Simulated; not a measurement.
The elements of this relaxed trial crystal are hidden behind letters.

```
lattice vectors (Å)
   8.3123    0.0000    0.0000
   0.0000    2.5960    0.0000
   0.0000    0.0000    4.5634
fractional positions
X 0.6257 0.2500 0.5551
X 0.8743 0.7500 0.0551
X 0.1257 0.2500 0.9449
X 0.3743 0.7500 0.4449
Z 0.7699 0.2500 0.8619
Z 0.7301 0.7500 0.3619
Z 0.2699 0.2500 0.6381
Z 0.2301 0.7500 0.1381
```

The calculation used an electronic-structure code, DFT PBE, scalar-relativistic, plane waves, PAW. Plane waves to 420 eV, a 6×14×8 mesh through Γ for the 8-atom cell and 0.02 eV Gaussian smearing; no spin polarisation.

```
Space group                               : Pnma (No. 62)
Conventional cell                         : a = 8.312 Å, b = 2.596 Å, c = 4.563 Å
Volume per atom                           : 12.31 Å³
Density                                   : 2.97 g/cm³
Formation energy                          : −1.37 eV/atom
Gap on the 6×14×8 mesh of the 8-atom cell : 0 eV (a metal)
```

Energies are uncorrected and count from the elements' standard states at the same level.

Task: X is a p-block element of period 3 and Z is a p-block element of period 2. Which elements are they?

Result: X = Si, Z = O, so the formula is SiO. Density times volume gives a mean mass of 2.97 × 12.31/1.6605 = 22.0 u per atom, and this set has 22.0 u. Si is surrounded by 3 O at 1.79–1.84 Å and 4 Si at 2.51–2.60 Å; O has 3 Si at 1.79–1.84 Å. Other sets within the hints have nearly the same mass, so mass alone doesn't settle it; this one was computed.

A structure relaxed within its symmetry needn't be a true minimum. Another cell of the same search, in Imma, lies 0.44 eV/atom lower, so this cell isn't the stable form at this level.

Cost: 5 of the runs behind this (inputs of 4 to 8 atoms; 1 unconverged or failed) lasted 41 s to 7.4 min of wall time each (median 96 s), on one thread of Arm Neoverse V2. Launch command: `dft run input.yaml --threads 1 --pin off --max-ram 2560MiB --backend cpu --events-out ev --progress --plain --runs-dir out`. The hosts were shared, and the program was a development build.
